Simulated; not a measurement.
The elements of this relaxed trial crystal are hidden behind letters.

```
lattice vectors (Å)
   6.0501    0.0000    0.0000
   0.0000    6.0501    0.0000
   0.0000    0.0000    6.0501
fractional positions
X 0.0000 0.0000 0.0000
Z 0.0000 0.5000 0.5000
Z 0.5000 0.0000 0.5000
Z 0.5000 0.5000 0.0000
Q 0.2378 0.2378 0.2378
Q 0.7622 0.7622 0.2378
Q 0.7622 0.2378 0.7622
Q 0.2378 0.7622 0.7622
```

Method: DFT PBE, scalar-relativistic, plane waves, PAW. The final run on the 8-atom cell used 420 eV, a Γ-centred 6×6×6 mesh, 0.02 eV smearing and no spin polarisation.

```
Space group                              : P-43m (No. 215)
Conventional cell                        : a = 6.050 Å
Volume per atom                          : 27.68 Å³
Density                                  : 5.37 g/cm³
Formation energy                         : −0.427 eV/atom
Gap on the 6×6×6 mesh of the 8-atom cell : 1.61 eV
```

Energies are uncorrected and count from the elements' standard states at the same level.

Problem. X is an s-block element of period 2, Z is a d-block element of period 4 and Q is a p-block element of period 5. Which elements are they?

Solution. X = Be, Z = Zn, Q = Te, so the formula is BeZn3Te4. Density times volume gives a mean mass of 5.37 × 27.68/1.6605 = 89.5 u per atom, and this set has 89.4 u. Among the elements that the hints allow, noble gases aside, only these give it. Be is surrounded by 4 Te at 2.49 Å; Zn has 4 Te at 2.66 Å; Te is surrounded by 1 Be at 2.49 Å and 3 Zn at 2.66 Å.

Spin–orbit coupling, which can matter for Te, is left out. Kohn–Sham gaps at this level usually fall short of measured ones. The missing spin–orbit coupling can work the other way here. A later test with randomly moved atoms came back to the same energy, though modes that don't fit the test's cell weren't probed.

Of two of the runs behind this (PBE cell relaxation; inputs of 8 atoms), the shorter took 26 s of wall time and the longer 58 s, on one thread of Intel Xeon 6975P-C (Granite Rapids). Launch command: `dft run input.yaml --threads 1 --pin off --max-ram 2560MiB --backend cpu --events-out ev --progress --plain --runs-dir out`. The hosts were shared, and the program was a development build.
